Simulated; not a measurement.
## BeCd3Te4 polymorphs, one row open

Theory: DFT PBE, scalar-relativistic, plane waves, PAW. All cells share a 420 eV cutoff and Γ-centred k meshes spaced about 0.3 Å⁻¹ or finer (0.25 for metals, 2π included). No spin polarisation.

All energies are static (0 K, no zero-point motion). Rows are sorted by volume; energies count from the lowest form computed. Coordination counts Te atoms around Be and Cd (those within 1.25 times the shortest such distance or 1.15 times the sum of covalent radii; a plus sign parts nearer from farther groups).

```
row    form    source  atoms  coordination  V (Å³/atom)  gap on mesh (eV)  ΔE (meV/atom)
  1  Pmn2_1  invented     16    Be 4, Cd 4         32.2              1.08              0
  2   I-42m  invented      8    Be 4, Cd 4         32.2              1.07              1
  3    Pmm2  invented      8    Be 4, Cd 4         32.4              0.96              ?
  4   P-43m  invented      8    Be 4, Cd 4         32.4              1.11             15
  5   P-4m2  invented      8    Be 4, Cd 4         32.5              0.94             33
  6    P3m1  invented      8  Be 1+3, Cd 4         32.8              0.89             61
```

The cell of row 3:

```cif
data_structure
_symmetry_space_group_name_H-M 'Pmm2'
_symmetry_Int_Tables_number 25
_cell_length_a 4.4719
_cell_length_b 9.0051
_cell_length_c 6.4279
_cell_angle_alpha 90.000
_cell_angle_beta 90.000
_cell_angle_gamma 90.000
_cell_volume 258.85
loop_
_atom_site_label
_atom_site_type_symbol
_atom_site_symmetry_multiplicity
_atom_site_Wyckoff_symbol
_atom_site_fract_x
_atom_site_fract_y
_atom_site_fract_z
_atom_site_occupancy
Be1 Be 1 d 0.50000 0.50000 0.50838 1
Cd1 Cd 2 g 0.00000 0.27101 0.00159 1
Cd2 Cd 1 c 0.50000 0.00000 0.49825 1
Te1 Te 2 h 0.50000 0.27567 0.72729 1
Te2 Te 1 a 0.00000 0.00000 0.22835 1
Te3 Te 1 b 0.00000 0.50000 0.30728 1
```

Question: How far above the lowest form does the open row lie?

Answer: 17 meV/atom, which puts it level, within the accuracy, with row 4 and below row 5. Counting Te atoms around Be and Cd, row 3 and the lowest form (row 1) both have Be 4, Cd 4.

An observed structure of this formula, if there is one, may be missing.

These runs have no spin–orbit coupling, which can matter for Te. Kohn–Sham gaps at this level usually fall short of measured ones. The missing spin–orbit coupling can work the other way here. Cells relaxed within their symmetry can be saddle points. Some candidate types were left out of the draw beforehand, so a known form may be missing.

Timing: 12 of the runs behind this (PBE cell relaxation; inputs of 8 to 16 atoms) needed 43 s to 5.5 min of wall time each (median 2.4 min), on 1 to 4 threads of Intel Xeon Platinum 8259CL (Skylake/Cascade Lake). Launch command of the longest: `dft run input.yaml --threads 1 --pin off --max-ram 2560MiB --backend cpu --events-out ev --progress --plain --runs-dir out`. The hosts were shared with other jobs. The program was a development build.
